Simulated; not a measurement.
Runs of the program on CuO. The structure is cubic, space group F-43m (No. 216). Conventional cell: a = 4.655 Å, b = 4.655 Å, c = 4.655 Å, α = 90.00°, β = 90.00°, γ = 90.00°. Around Cu (site symmetry -43m) lie 4 O at 2.02 Å. O (site symmetry -43m) has 4 Cu at 2.02 Å as nearest neighbours. Measurements of this composition are mostly on another form, of space group No. 15.

```csv
task,level,U,cell,k mesh,cutoff (eV),points for each segment of the path,hubbard projectors,double counting,q mesh,gap on the mesh (eV),pressure (GPa),relaxed volume (Å³/atom)
relaxation of cell and atoms,RPBE,-,relaxed,10 × 10 × 10,420,-,-,-,-,none,0.0,12.01
relaxation of cell and atoms,r2SCAN+D3(BJ),-,relaxed,10 × 10 × 10,500,-,-,-,-,none,0.0,(b)
band structure,LDA+U,Cu d U = 5.3 eV,as given,10 × 10 × 10,420,14,ortho-atomic (the default),fll (the default),-,none,-17.6,-
band structure,PBEsol+U,Cu d U = 4.5 eV,as given,10 × 10 × 10,420,14,ortho-atomic (the default),fll (the default),-,none,(a),-
phonons,LDA,-,as given,8 × 8 × 8,420,8,-,-,2 × 2 × 2,none,-,-
band structure,r2SCAN+U,Cu d U = 4.5 eV,as given,10 × 10 × 10,500,14,ortho-atomic (the default),fll (the default),-,none,-12.5,-
```

Alike in all rows: potentials or basis built-in PAW; no spin polarisation; smearing fermi-dirac 0.05 eV.

Estimate the missing entries.

(a) -13.2; (b) 11.00.

Caveats: an odd number of electrons without spin polarisation forces a metal; a magnetic or distorted state may lie lower; the run has no spin polarisation; the PAW data sets come from PBE, with cores solved anew for the run's functional, which leaves a small shift of forces and pressure; semilocal functionals often make such compounds metallic where correlation or magnetic order opens a gap, which also shifts bond lengths (some runs); U without spin polarisation on a metal has little footing (some runs); the plane-wave basis is chosen anew once the cell has moved, so the energies of steps on either side of that aren't comparable (some runs).

A gap of «none» marks a metal or a gap under the smearing width.

Runs at the PBE level aren't shown here.

Wall time of the runs: LDA+U band structure (2 atoms), 3.6 s; PBEsol+U band structure (2 atoms), 3.7 s; r2SCAN+U band structure (2 atoms), 6.3 s; RPBE cell relaxation (2 atoms), 8.9 s; r2SCAN+D3(BJ) cell relaxation (2 atoms), 14 s; LDA phonon run, 18 s. They ran on 2 threads of Arm Neoverse V1. Launch command: `dft run input.yaml --threads 2 --pin off --max-ram 5632MiB --backend cpu --events-out ev --progress --plain --runs-dir out`. Each time covers all that its run computed. The hosts were shared, so the times are rough. The program was a development build.
